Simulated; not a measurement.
Theory: DFT PBE, scalar-relativistic, plane waves, PAW. Settings: cutoff 420 eV, Γ-centred meshes spaced at most about 0.3 Å⁻¹, and about 0.25 Å⁻¹ or finer for metals (2π included), Gaussian smearing. No spin polarisation.

All energies are static (0 K, no zero-point motion).

Compare these two cells of GaSb₃, each relaxed at this level.

A.

```cif
data_structure
_symmetry_space_group_name_H-M 'P3m1'
_symmetry_Int_Tables_number 156
_cell_length_a 4.3973
_cell_length_b 4.3973
_cell_length_c 14.8156
_cell_angle_alpha 90.000
_cell_angle_beta 90.000
_cell_angle_gamma 120.000
_cell_volume 248.09
loop_
_atom_site_label
_atom_site_type_symbol
_atom_site_symmetry_multiplicity
_atom_site_Wyckoff_symbol
_atom_site_fract_x
_atom_site_fract_y
_atom_site_fract_z
_atom_site_occupancy
Ga1 Ga 1 b 0.33333 0.66667 0.06492 1
Ga2 Ga 1 c 0.66667 0.33333 0.30755 1
Sb1 Sb 1 a 0.00000 0.00000 0.99967 1
Sb2 Sb 1 b 0.33333 0.66667 0.24911 1
Sb3 Sb 1 c 0.66667 0.33333 0.49265 1
Sb4 Sb 1 a 0.00000 0.00000 0.59276 1
Sb5 Sb 1 b 0.33333 0.66667 0.74034 1
Sb6 Sb 1 c 0.66667 0.33333 0.84400 1
```

B.

```cif
data_structure
_symmetry_space_group_name_H-M 'P3m1'
_symmetry_Int_Tables_number 156
_cell_length_a 4.3935
_cell_length_b 4.3935
_cell_length_c 7.4945
_cell_angle_alpha 90.000
_cell_angle_beta 90.000
_cell_angle_gamma 120.000
_cell_volume 125.29
loop_
_atom_site_label
_atom_site_type_symbol
_atom_site_symmetry_multiplicity
_atom_site_Wyckoff_symbol
_atom_site_fract_x
_atom_site_fract_y
_atom_site_fract_z
_atom_site_occupancy
Ga1 Ga 1 b 0.33333 0.66667 0.13110 1
Sb1 Sb 1 a 0.00000 0.00000 0.00637 1
Sb2 Sb 1 b 0.33333 0.66667 0.49743 1
Sb3 Sb 1 c 0.66667 0.33333 0.69610 1
```

Question: Which is lower in energy, and by how much?

Answer: A is lower, by 25 meV/atom. A has space group P3m1 (No. 156), 31.0 Å³/atom and no gap on its mesh; B has space group P3m1 (No. 156), 31.3 Å³/atom and no gap. A and B both hold Sb–Sb nets. In A, Ga on its first site is surrounded by 4 Sb at 2.72–2.73 Å; Ga on its second site is surrounded by 4 Sb at 2.68–2.74 Å; Sb on its first site is surrounded by 3 Ga at 2.72 Å and 3 Sb at 3.43 Å; 5 more sites not described. In B, Ga is surrounded by 4 Sb at 2.70–2.75 Å; Sb on its first site has 3 Ga at 2.70 Å and 3 Sb at 3.44 Å; Sb on its second site has 1 Ga at 2.75 Å and 3 Sb at 2.94 Å; 1 more site not described. Both come from invented guesses.

The k mesh leaves some 4 meV/atom of noise in the energy of each metallic cell. These runs have no spin–orbit coupling, which can matter for Sb. Cells relaxed within their symmetry can be saddle points.
